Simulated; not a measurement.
SrTe in the rocksalt structure, relaxed with r2SCAN in a PAW code. It is cubic, Fm-3m (No. 225); conventional cell a = 6.706 Å, 37.69 Å³ an atom. Around Sr lie 6 Te at 3.35 Å; around Te lie 6 Sr at 3.35 Å.

The axes x, y and z are those of this cell:
```
CELL_PARAMETERS angstrom
0.00000 3.35276 3.35276
3.35276 0.00000 3.35276
3.35276 3.35276 0.00000
ATOMIC_POSITIONS crystal
Sr 0.00000 0.00000 0.00000
Te 0.50000 0.50000 0.50000
```

Unstrained: PBE gives an indirect gap of 1.769 eV, from Γ to X; the least direct gap is 2.491 eV at X. r2SCAN gives an indirect gap of 2.170 eV, from Γ to X; the least direct gap is 2.908 eV at X. The HSE06 gap is indirect, 2.492 eV (Γ to X), below the direct gap of 3.295 eV at X. Meshes: PBE 6×6×6, r2SCAN 6×6×6, HSE06 4×4×4. Strains are changes of length per length. After each strain the atoms were relaxed again with r2SCAN within the symmetry that the strain leaves, so tilts or polar shifts that break it weren't tested; points keep the names that they have in the unstrained zone. Calculated for a static, non-magnetic cell.

Q: Estimate what biaxial +4.08 % in x and y, z held does to the gap.

A: PBE: the gap goes from 1.769 to 1.930 eV (+0.161 eV); with r2SCAN the top three valence levels at Γ, degenerate before, become 1+2 from the top over 14 meV. r2SCAN: the gap goes from 2.170 to 2.325 eV (+0.155 eV). HSE06: the gap goes from 2.492 to 2.665 eV (+0.173 eV). The r2SCAN energy rises by 31.3 meV an atom.

Q: Apply isotropic +2.72 % on every length. How far does the gap move, against the unstrained cell?

A: PBE: the gap goes from 1.769 to 1.946 eV (+0.177 eV). r2SCAN: the gap goes from 2.170 to 2.347 eV (+0.177 eV). HSE06: the gap goes from 2.492 to 2.678 eV (+0.186 eV). The r2SCAN energy rises by 24.9 meV an atom.

Q: Apply uniaxial -5.51 % along z, other directions held. How far does the gap move, against the unstrained cell?

A: PBE: the gap goes from 1.769 to 1.541 eV (-0.228 eV); with r2SCAN the top three valence levels at Γ, degenerate before, become 1+2 from the top over 97 meV. r2SCAN: the gap goes from 2.170 to 1.933 eV (-0.237 eV). HSE06: the gap goes from 2.492 to 2.265 eV (-0.227 eV). The r2SCAN energy rises by 37.6 meV an atom.

No spin-orbit coupling is included; it can move band edges with weight on the heavy atoms by tenths of an eV.

The meshes of the hybrids are coarse, so their gaps aren't converged to the digits shown.

The splittings at Γ are without spin-orbit coupling, which regroups them where it is of like size or larger.

Wall times with 2 atoms in the input: PBE single point (4 runs), 0.8 to 1.2 s each; r2SCAN single point (4 runs), 1.7 to 5.8 s each; HSE06 single point (4 runs), 18 to 28 s each. They ran on 2 to 4 threads of Arm Neoverse V1 (where recorded). Launch command of the longest: `dft run input.yaml --threads 2 --pin off --max-ram 2211MiB --backend cpu --events-out ev --progress --plain --runs-dir out`. The times give a sense of scale, and aren't a controlled comparison. Some hosts were shared, so the times are rough. The program was a development build.
